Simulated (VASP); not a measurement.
Here is a VASP 6.6.1 calculation.

File INCAR:

```
PREC = Accurate ; ENCUT = 520
EDIFF = 1E-6 ; ISMEAR = 0
SIGMA = 0.1 ; LREAL = False
LASPH = True ; NELM = 60
ALGO = Normal ; ISIF = 2
LWAVE = False ; LCHARG = False
GGA = PE ; NBANDS = 31
```

The input KPOINTS:

```
regular mesh
0
Gamma
  10 10 10
```

The input POSCAR:

```
LuBr3
1.0
    4.6837790052      0.0000000000      0.0000000000
    0.0000000000      4.6837790052      0.0000000000
    0.0000000000      0.0000000000      4.6837790052
Lu Br
1 3
Direct
    0.0000000000      0.0000000000      0.0000000000
    0.5000000000      0.5000000000      0.0000000000
    0.0000000000      0.5000000000      0.5000000000
    0.5000000000      0.0000000000      0.5000000000
```

Potentials or basis: VASP PAW PBE potentials, release 64 (Lu, Br).

Command:

```console
$ cat potpaw_PBE.64/Lu/POTCAR potpaw_PBE.64/Br/POTCAR > POTCAR
$ mpirun -np 1 vasp_std > vasp.out
```

Question: Predict the pressure.

Answer: 0.1 GPa.

Question: Estimate the band gap on the k mesh.

Answer: None (metal or under the smearing width).

The run has no spin-orbit coupling, so splittings on Lu are missing.

Cost: the PBE single point behind this (4 atoms in its input) took 90 s of wall time on one MPI rank of AMD EPYC 9R45 (Zen 5). The host was shared, so the time is rough.
